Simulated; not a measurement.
An input:

```yaml
crystal:
  lattice:
    - [-4.3752418631, 4.3752418631, 2.3888820573]
    - [4.3752418631, -4.3752418631, 2.3888820573]
    - [4.3752418631, 4.3752418631, -2.3888820573]
  atoms:
    - { symbol: Rb, position: [0.0, 0.0, 0.0] }
    - { symbol: Rb, position: [0.75, 0.25, 0.5] }
hamiltonian:
  xc: pbesol
  pseudopotentials:
    kind: paw
    paw:
      Rb: "pseudopotentials/Rb.paw"
basis:
  ecutwfc: 420
  fft_grid_basis: typed
kpoints:
  mp_grid: { grid: [8, 8, 5], shift: [0, 0, 0] }
magnetization:
  spin_polarized: false
scf:
  occupations: { method: fermi_dirac, width: 0.1 }
relax:
  max_steps: 60
  f_tol: 0.01
  cell: {}
```

Output

```
Warning: the record states the generating functional pbe (its physics header spells it `PBE`), which answers neither for hamiltonian.xc's functional nor for the pbesol family's — results may be inconsistent (PPs are generated against a specific XC)
Warning: crystal.symmetry: narrowed to the stabiliser of the k-point mesh — unitary ops 16 → 4; excluded 12 operations that carry a point of the 8×8×5 mesh (shift [0, 0, 0]) off the mesh (the run samples exactly the mesh kpoints.mp_grid names, as under crystal.symmetry.detect: false, and its converged state has the mesh's symmetry, not the crystal's; ε∞, the Born charges and the force constants of a linear response (`dielectric:` by the response, `phonons.method: dfpt`) are averaged over those of the crystal's operations that the state keeps within a tolerance, where `mesh_tensors`, `unaveraged_element` or `gamma_mean_max_change_ev_ang2` stands beside them; a row that `dielectric.field_direction` solves alone is averaged likewise, with nothing beside; a Γ-centred mesh of equal divisions is mapped onto itself by every operation and keeps the whole group, as does a half-shifted one under kpoints.further_shifts: images)
Engine: dft, aarch64-unknown-linux-gnu
Pseudopotentials: kind: paw
Pseudopotential: Rb, paw, valence charge 9, recommended cutoff 420 eV (normal) 
Functional definition: PBEsol
  exchange = pbesol_x
  correlation = pbesol_c
Crystal: 2 atoms, lattice volume = 182.919 Å³
Basis set: ecut = 420 eV, 3571 PW (Γ), exchange–correlation on 90×90×90 points (8 copies of the dense FFT grid, shifted against one another)
Bands: 13, of which v1, the nominal top of the filled ones, is band 9 counted from 1 (8 counted from 0)
Symmetry: 4 space group operations
k-points: 93 of 320
Non-local potential: Rb, projectors of the file, l = 0: 3, l = 1: 2, l = 2: 2
PAW form: soft (Blöchl's): semilocal exchange-correlation on the pseudo side does not see the compensation charge
PAW frozen core: Rb, regenerated for the run's functional, and the local potential with it (the file was generated under x = pbe(κ = 0.804, μ = 0.2195149727645171), c = pbe(β = 0.06672455060314922))
PAW one-centre angular grid: Rb, 110 points (default); XC on 64 Gauss nodes
Initial density: superposition of atomic densities (neutral atoms: chi_scale 0, normalization atom), corrected by the library's trained network
Initial wavefunctions: pseudopotential atomic-orbital guess
Functional: x = pbesol(κ = 0.804, μ = 0.12345679012345678), c = pbesol(β = 0.046)
SCF iter   1: F=—  HF=-6433.890834 eV  |F-HF|=—  |Δ(HF+E_count)|=         —  Δρ=7.79e-4  dr2=1.30e-3  ethr=1.77e-3  ⟨swp⟩=7.2  Hψ=8000  notcnv=0
SCF iter   2: F=—  HF=-6433.892017 eV  |F-HF|=—  |Δ(HF+E_count)|=   1.18e-3  Δρ=4.49e-4  dr2=8.16e-4  ethr=7.25e-6  ⟨swp⟩=2.5  Hψ=2830  notcnv=0
SCF iter   3: F=—  HF=-6433.892261 eV  |F-HF|=—  |Δ(HF+E_count)|=   2.43e-4  Δρ=1.71e-4  dr2=1.35e-4  ethr=4.53e-6  ⟨swp⟩=2.1  Hψ=1472  notcnv=0
SCF iter   4: F=—  HF=-6433.892282 eV  |F-HF|=—  |Δ(HF+E_count)|=   2.18e-5  Δρ=4.91e-5  dr2=1.50e-5  ethr=7.51e-7  ⟨swp⟩=1.1  Hψ=1225  notcnv=0
SCF iter   5: F=—  HF=-6433.892249 eV  |F-HF|=—  |Δ(HF+E_count)|=   3.32e-5  Δρ=1.64e-5  dr2=1.12e-6  ethr=8.33e-8  ⟨swp⟩=2.5  Hψ=1819  notcnv=0
SCF iter   6: F=—  HF=-6433.892250 eV  |F-HF|=—  |Δ(HF+E_count)|=   6.14e-7  Δρ=8.28e-6  dr2=2.08e-7  ethr=6.23e-9  ⟨swp⟩=2.3  Hψ=1649  notcnv=0
SCF iter   7: F=-6433.892250 eV  HF=-6433.892250 eV  |F-HF|=1.26e-10  |Δ(HF+E_count)|=   2.47e-8  Δρ=3.74e-6  dr2=4.76e-8  ethr=5.56e-10  ⟨swp⟩=4.0  Hψ=4084  notcnv=0
SCF 1 converged in 7 iterations: F = -6433.892250 eV  dr2 = 4.76e-8
relax step   1: F+E_penalty+E_count = -6433.89224995 eV  Δ(F+E_penalty+E_count) = +0.000e0 eV  max|allowed force component| = 2.840e-5 eV/Å  Δτ_max = 0.0000 Å  P = -0.036 GPa  Ω = 182.919 Å³  (7 SCF iters, dr2 threshold 1.00e-7 eV, accepted)
...
Initial wavefunctions: pseudopotential atomic-orbital guess (no wavefunctions were taken with the density)
iter 1 solved again at ethr=4.30e-7 eV; its pass at ethr=3.10e-3 eV (dr2=7.74e-5 eV) is discarded
SCF iter   1: F=—  HF=-6433.893356 eV  |F-HF|=—  |Δ(HF+E_count)|=         —  Δρ=3.71e-6  dr2=5.32e-9  ethr=4.30e-7  ⟨swp⟩=3.3  Hψ=11843  notcnv=0
eigensolver tolerance schedule: the retry pair's looser diagonalisation over-reported the residual by 14538.49 of it (diagonalisation noise at an unbounded share of the residual, at the tolerance the schedule requests for it); recorded, not acted on — ethr = c·dr2/N_el stays at c = 1.0e-1
SCF iter   2: F=—  HF=-6433.893321 eV  |F-HF|=—  |Δ(HF+E_count)|=   3.51e-5  Δρ=1.98e-6  dr2=2.54e-9  ethr=2.96e-11  ⟨swp⟩=3.8  Hψ=3212  notcnv=0
SCF iter   3: F=—  HF=-6433.893321 eV  |F-HF|=—  |Δ(HF+E_count)|=  6.40e-10  Δρ=6.01e-7  dr2=7.75e-10  ethr=1.41e-11  ⟨swp⟩=2.5  Hψ=1780  notcnv=0
SCF iter   4: F=—  HF=-6433.893321 eV  |F-HF|=—  |Δ(HF+E_count)|=  4.00e-10  Δρ=2.14e-7  dr2=1.63e-10  ethr=4.31e-12  ⟨swp⟩=1.9  Hψ=1352  notcnv=0
SCF iter   5: F=-6433.893321 eV  HF=-6433.893321 eV  |F-HF|=2.73e-12  |Δ(HF+E_count)|=  3.09e-11  Δρ=3.68e-8  dr2=3.51e-12  ethr=1.00e-12  ⟨swp⟩=4.8  Hψ=6207  notcnv=0
SCF 4 converged in 5 iterations: F = -6433.893321 eV  dr2 = 3.51e-12
relax step   4: F+E_penalty+E_count = -6433.89332125 eV  Δ(F+E_penalty+E_count) = +4.253e-6 eV  max|allowed force component| = 1.487e-5 eV/Å  Δτ_max = 0.0000 Å  P = +0.017 GPa  Ω = 179.168 Å³  stress off target by 4.20e-2 GPa  SCF on the basis re-selected at this cell (its energy is not comparable with the rows above)  (5 SCF iters)
basis re-selected at this cell: Δ(F+E_penalty+E_count) = +4.253e-6 eV, ΔP = -0.000 GPa vs the last step (what re-selecting the basis moved, of the pressure what is left beyond the Pulay correction that the steps carried, after the strain that the cell walked since its last selection, with what the two solves' SCF thresholds leave and, on support functions, any second-order correction that the steps lacked; it is no measure of the basis error at this ecutwfc). This SCF's stress stands 4.20e-2 GPa from its target on what of the cell is left free (relax.cell.stress_tol is 5.00e-2 GPa) and its largest allowed force component is 1.49e-5 eV/Å (relax.f_tol is 1.00e-2 eV/Å): within both
SCF converged after 5 iterations
Free energy (F): -6433.893321 eV
Harris-Foulkes:  -6433.893321 eV  (|F-HF|=2.73e-12)
Internal energy: -6433.835018 eV  (E = F + TS)
E sigma→0 (E₀):  -6433.864170 eV
Entropy (-TS):   -0.058303 eV (-29.152 meV/atom)
Fermi energy:    1.947439 eV
--- Per-component energies (eV) ---
  E_band       = -238.359004
  E_kinetic    = 381.638772
  E_local      = -1428.442049  (includes V_loc(G=0)·N_el)
  E_nonlocal   = 350.365857
  E_hartree    = 401.412910
  E_xc         = -255.456068
  E_vxc        = -268.478255  (∫ρ·V_xc dr)
  E_paw        = -5138.563714  (= ΣΔE_a)
  E_vpaw       = -76.269173  (= ΣTr[D̂ρ^β])
  E_aug_tail   = -0.000002  (compensation charges beyond the density's cutoff)
  E_ewald      = -745.038067
  E_core_change = 0.247341  (= ΣΔE_core)
  E_smearing   = -0.058303  (= −TS)
  E_closure    = 0.000000  (closes the sum)
  Σ components = -6433.893321   (vs F -6433.893321, Δ=0.00e0)
--- Forces (eV/Å), atoms counted from 1 ---
  atom   1  Rb     0.00001487    -0.00001487    -0.00000000
  atom   2  Rb    -0.00001487     0.00001487     0.00000000
  max |Σ_I F_I| component: 0.00e0 eV/Å
--- Stress (GPa, compression-positive) ---
        0.013081       0.028948       0.000358
        0.028948       0.013081       0.000358
        0.000358       0.000358       0.026255
  P = ⅓ Tr σ = 0.0175 GPa (0.175 kbar)
--- Relaxed structure (3 steps of the walk, 3 accepted, 1 SCFs on fresh bases) ---
  F+E_penalty+E_count = -6433.89332125 eV   max|allowed force component| = 1.487e-5 eV/Å   (the final SCF, on the basis selected at the relaxed cell)
  cell:  # Å, volume = 179.1685 Å³
    - [-4.33880562940813, 4.336159898697424, 2.343566814762369]
    - [4.336159898697424, -4.33880562940813, 2.343566814762369]
    - [4.407751563261989, 4.407751563261989, -2.348412475404591]
  atoms:
    - { symbol: Rb, position: [-6.079928742620197e-5, 6.0799287426201985e-5, 1.3552527156068805e-20] }
    - { symbol: Rb, position: [0.750060799287426, 0.24993920071257386, 0.4999999999999998] }
```

Run time: the PBEsol relaxation behind this (2 atoms in its input) needed 21 s (wall time) on 2 threads of Arm Neoverse V1. The host was shared, and the program was a development build.
